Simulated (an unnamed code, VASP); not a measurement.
# Bi4Se3: VASP beside the unnamed code

```
CELL_PARAMETERS angstrom
6.05193 0.00000 0.00000
0.00000 6.05193 0.00000
0.00000 0.00000 6.05193
ATOMIC_POSITIONS crystal
Bi 0.50000 0.00000 0.00000
Bi 0.00000 0.50000 0.00000
Bi 0.00000 0.00000 0.50000
Bi 0.00000 0.00000 0.00000
Se 0.00000 0.50000 0.50000
Se 0.50000 0.00000 0.50000
Se 0.50000 0.50000 0.00000
```

Alike in both runs: task single point; functional PBE; k mesh 4 × 4 × 4; occupations gaussian, width 0.1 eV; no spin polarisation.

|  | VASP | unnamed code |
| --- | --- | --- |
| version | VASP 6.6.1 | unnamed code |
| potentials or method | VASP PAW PBE potentials, release 64 (Bi_d, Se) | scalar-relativistic, plane waves, PAW |
| plane-wave cutoff (eV) | 520 | 420 |
| valence electrons in the cell | 78 | 108 |

```csv
,VASP,unnamed code,unnamed code less VASP
gap on the k mesh at the Fermi level (eV),none,none,-
pressure (GPa),1.7,1.7,+0.03
```

A gap of «none» marks a metal or a gap that the smearing closes. The functional is the same, so the differences come from potentials, cutoffs and numerics. The two sets of potentials don't hold the same shells in valence.

Caveats: spin-orbit coupling is left out, which moves the levels of the heavy elements.

Time and hardware:

- unnamed code: 8.5 s of wall time on 1 thread of an Arm Neoverse V2, started by `dft run input.yaml --threads 1 --pin off --max-ram 2560MiB --backend cpu --events-out ev --progress --plain --runs-dir out`.

Each time is that of a single run on a host shared with other jobs, which can slow it. A run may also have computed things that aren't shown. The unnamed code was a development build.
